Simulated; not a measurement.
Elements on the sites of an ideal bcc lattice, at a guessed lattice constant:

```xyz
16
Lattice="7.1400 0.0000 0.0000 0.0000 7.1400 0.0000 0.0000 0.0000 7.1400" Properties=species:S:1:pos:R:3 pbc="T T T"
In    1.7850    1.7850    1.7850
In    3.5700    3.5700    0.0000
In    5.3550    1.7850    1.7850
In    1.7850    5.3550    1.7850
In    1.7850    1.7850    5.3550
In    5.3550    5.3550    1.7850
In    5.3550    1.7850    5.3550
In    5.3550    5.3550    5.3550
Au    0.0000    0.0000    0.0000
Au    3.5700    0.0000    0.0000
Au    0.0000    3.5700    0.0000
Au    0.0000    0.0000    3.5700
Au    3.5700    0.0000    3.5700
Au    0.0000    3.5700    3.5700
Au    3.5700    3.5700    3.5700
Au    1.7850    5.3550    5.3550
```

Cell and atoms were relaxed without symmetry on coarser meshes and computed once more. These are results of DFT PBE, scalar-relativistic, plane waves, PAW, not measurements.

Cutoff 420 eV; k points 5×5×5 on the computed 16-atom cell (Γ-centred); Gaussian smearing, width 0.10 eV; no spin polarisation.

The relaxation ran on 2×2×2 (shifted) and then 3×3×3 k points with a smearing of 0.1 eV, from sites shaken by 0.02 Å.

What does the relaxation give?

A volume of 22.40 Å³/atom and no gap on the mesh. It lies 0.16 eV/atom below the elements' standard states (static lattices, no corrections for gases). The atoms leave their sites by 0.84 Å (root mean square) and 1.45 Å at most, and the cell stretches by up to 19.7 % at fixed volume, so the lattice hasn't survived.

```yaml
crystal:
  lattice:
    - [7.16419, -0.55904, 0.74238]
    - [-0.55610, 6.95089, -0.69284]
    - [0.71444, -0.67175, 7.37332]
  atoms:
    - { symbol: In, position: [0.27360, 0.24020, 0.16117] }
    - { symbol: In, position: [0.46622, 0.56903, 0.84032] }
    - { symbol: In, position: [0.71318, 0.27330, 0.37028] }
    - { symbol: In, position: [0.21858, 0.73689, 0.29629] }
    - { symbol: In, position: [0.25397, 0.15669, 0.64540] }
    - { symbol: In, position: [0.75403, 0.70157, 0.18720] }
    - { symbol: In, position: [0.71790, 0.26546, 0.84341] }
    - { symbol: In, position: [0.87088, 0.78373, 0.69448] }
    - { symbol: Au, position: [0.92461, 0.07029, 0.02920] }
    - { symbol: Au, position: [0.52330, 0.95233, 0.08035] }
    - { symbol: Au, position: [0.06409, 0.47988, 0.99656] }
    - { symbol: Au, position: [0.97207, 0.02211, 0.40639] }
    - { symbol: Au, position: [0.56737, 0.93788, 0.58490] }
    - { symbol: Au, position: [0.03127, 0.43691, 0.58118] }
    - { symbol: Au, position: [0.43923, 0.52513, 0.44084] }
    - { symbol: Au, position: [0.21792, 0.84042, 0.84729] }
```

The final mesh leaves forces up to 0.13 eV/Å and stresses up to 0.5 GPa: the relaxation ran on a coarser mesh, so the cell's shape, its bonds and its energy belong partly to that mesh.

Spin-orbit coupling is left out, which matters for the bands of heavy elements.

Cost: 2 runs of about 9.7 core-minutes in all (earlier runs that led there not counted), on Intel Xeon 6975P-C (Granite Rapids) (shared hosts).